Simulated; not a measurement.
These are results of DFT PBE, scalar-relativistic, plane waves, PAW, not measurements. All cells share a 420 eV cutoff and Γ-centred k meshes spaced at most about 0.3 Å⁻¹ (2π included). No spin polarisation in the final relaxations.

All energies are static (0 K, no zero-point motion).

Two relaxed structures of Zn₃CdS₄:

A.

Space group I-42m (No. 121). a = 5.568 Å, b = 5.568 Å, c = 11.088 Å, α = 90.00°, β = 90.00°, γ = 90.00°
| atom | site | symmetry | x | y | z |
| --- | --- | --- | --- | --- | --- |
| Zn | 4d | -4.. | 0.0000 | 0.5000 | 0.2500 |
| Zn | 2b | -42m | 0.5000 | 0.5000 | 0.0000 |
| Cd | 2a | -42m | 0.0000 | 0.0000 | 0.0000 |
| S | 8i | ..m | 0.2646 | 0.7354 | 0.1313 |

B.

Space group P-4m2 (No. 115). a = 3.921 Å, b = 3.921 Å, c = 11.196 Å, α = 90.00°, β = 90.00°, γ = 90.00°
```csv
atom,site,symmetry,x,y,z
Zn,1a,-4m2,0.0000,0.0000,0.0000
Zn,2f,2mm.,0.5000,0.5000,0.2378
Cd,1d,-4m2,0.0000,0.0000,0.5000
S,2g,2mm.,0.5000,0.0000,0.6441
S,2g,2mm.,0.0000,0.5000,0.8812
```

Question: Which would you expect to be lower, and how large is the difference?

Answer: They are level within the accuracy (3 meV/atom apart, with A the lower in these runs). A has Zn and Cd ordered on zinc blende sites, space group I-42m (No. 121), 21.5 Å³/atom and a gap of 1.68 eV on its mesh; B has Zn and Cd ordered on zinc blende sites, space group P-4m2 (No. 115), 21.5 Å³/atom and a gap of 1.63 eV. Counting S atoms around Cd and Zn (those within 1.25 times the shortest such distance or 1.15 times the sum of covalent radii), A and B both have Zn 4, Cd 4. Both come from invented guesses.

Kohn–Sham gaps at this level usually fall short of measured ones. With atoms moved at random, I-42m came back. Other cells relaxed within their symmetry can be saddle points.

Timing: of two of the runs behind this (PBE cell relaxation; inputs of 8 atoms), the shorter took 2.3 min of wall time and the longer 2.8 min, on one thread of Intel Xeon at 2.7 GHz. Launch command: `dft run input.yaml --threads 1 --pin off --max-ram 2560MiB --backend cpu --events-out ev --progress --plain --runs-dir out`. The hosts were shared, and the program was a development build.
